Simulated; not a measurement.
## Al₂S₃O₁₂: Field gradients at the nuclei

The cell is a structure deposited in the COD, its atoms then relaxed with PBE in this cell.

Space group R-3:H (No. 148); a = 8.0320, c = 21.3600 Å, γ = 120.00°.

```
site  Wyckoff  site symmetry       x       y       z
 Al1       6c             3.  0.0000  0.0000  0.8573
 Al3       6c             3.  0.0000  0.0000  0.6482
   S      18f              1  0.6211  0.9564  0.4161
 O11      18f              1  0.1995  0.1912  0.8089
 O17      18f              1  0.6972  0.1649  0.4223
 O23      18f              1  0.7803  0.9189  0.4026
 O29      18f              1  0.1430  0.2207  0.6983
```

One atom of each set is listed; the run and its k-mesh use a cell of 34 atoms with edges of 8.50, 8.50, 8.50 Å.

The numbers come from a DFT calculation (r2SCAN, plane waves and PAW, scalar-relativistic, 500 eV cutoff, Γ-centred 4×4×4 k-points, Fermi–Dirac smearing 0.02 eV).

V_zz is the principal component of the electric field gradient with the largest magnitude, η = (V_xx − V_yy)/V_zz and C_Q = eQV_zz/h.

Al-27: I = 5/2, Q = 146.6 mb; ³³S: I = 3/2, Q = -69.40 mb; 17O: I = 5/2, Q = -25.58 mb. Quadrupole moments are those of Pyykkö's year-2017 table.

```tsv
site	atoms	first shell	V_zz (10²¹ V/m²)	η	C_Q (MHz)
Al1	2	6 O at 1.88 Å	-0.16	0.00	-0.561
Al3	2	6 O at 1.89 Å	0.090	0.00	0.320
S	6	4 O at 1.47–1.49 Å	1.49	0.56	-2.50
O11	6	1 S at 1.48 Å, 1 Al at 1.88 Å, angle 154°	15.52	0.10	-9.60
O17	6	1 S at 1.47 Å, 1 Al at 1.88 Å, angle 138°	15.09	0.25	-9.33
O23	6	1 S at 1.48 Å, 1 Al at 1.89 Å, angle 143°	15.47	0.11	-9.57
O29	6	1 S at 1.49 Å, 1 Al at 1.89 Å, angle 140°	15.21	0.10	-9.41
```

An axis of threefold or higher order runs through Al1 and Al3, so V_zz lies along it and η is zero. At O11, O17, O23 and O29 V_zz points along the shorter of its two bonds, to S (within 6°) in each case.

The largest force is 0.6 eV/Å, so the atoms aren't at the calculated equilibrium and relaxing them would move these values. With these PAW files V_zz is typically within 2 to 3 % of all-electron values, but misses above 10 % occur on Al. The database positions were far from equilibrium, so the relaxed structure may not be the compound's real one.

The run took 74 s of wall time (74 s of CPU time) and 2.1 GiB at its peak, on 1 thread of Intel Xeon 6975P-C (Granite Rapids) (x86_64; 2 cores open to the job, memory cap 3.0 GiB, no GPU), a shared host with a load of 0.3 a core.
